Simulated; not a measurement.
ScAlN2 as one 4-atom ordering on the wurtzite lattice, 4 atoms and 24 valence electrons in a cell of about 49 Å³, was run 9 times, each time on 1 × NVIDIA H100 80GB HBM3 with 2 threads of AMD EPYC 7R13 Processor (Zen 3), on a shared host. The times are single readings and vary with the host's load.

| run | k mesh | irreducible k | cutoff (eV) | plane waves | bands | SCF iterations | wall time | peak host memory (GiB) |
| --- | --- | --- | --- | --- | --- | --- | --- | --- |
| G0W0, PBE, 112 empty bands, 100 eV | 6×6×4 | 24 | 420 | 965 | 16 | 7 | 28 s | 1.5 |
| G0W0, PBE, 270 empty bands, 180 eV | 6×6×4 | 24 | 420 | 965 | 16 | 7 | 29 s | 1.8 |
| G0W0, PBE, 525 empty bands, 260 eV | 6×6×4 | 24 | 420 | 965 | 16 | 7 | ? | ? |
| G0W0, HSE06, 270 empty bands, 180 eV | 6×6×4 | 24 | 420 | 965 | 16 | 13 | 30 s | 2.1 |
| G0W0, r2SCAN, 270 empty bands, 180 eV | 6×6×4 | 24 | 500 | 1243 | 16 | 8 | ? | ? |
| G0W0, PBE0, 270 empty bands, 180 eV | 6×6×4 | 24 | 420 | 965 | 16 | 14 | 29 s | 2.1 |
| G0W0, PBE, 270 empty bands, 180 eV, plasmon pole | 6×6×4 | 24 | 420 | 965 | 16 | 7 | ? | ? |
| G0W0, PBE, 80 empty bands, 80 eV | 9×9×4 | 43 | 420 | 965 | 16 | 7 | 55 s | 1.5 |
| G0W0, PBE, 270 empty bands, 180 eV, norm-conserving | 6×6×4 | 24 | 1240 | 4961 | 16 | 10 | ? | ? |

**Question.** What time and memory did the runs marked ? need?

**Answer.**

| run | wall time | peak host memory (GiB) |
| --- | --- | --- |
| G0W0, r2SCAN, 270 empty bands, 180 eV | 16 s | 1.9 |
| G0W0, PBE, 525 empty bands, 260 eV | 30 s | 2.6 |
| G0W0, PBE, 270 empty bands, 180 eV, norm-conserving | 33 s | 2.3 |
| G0W0, PBE, 270 empty bands, 180 eV, plasmon pole | 55 s | 2.5 |
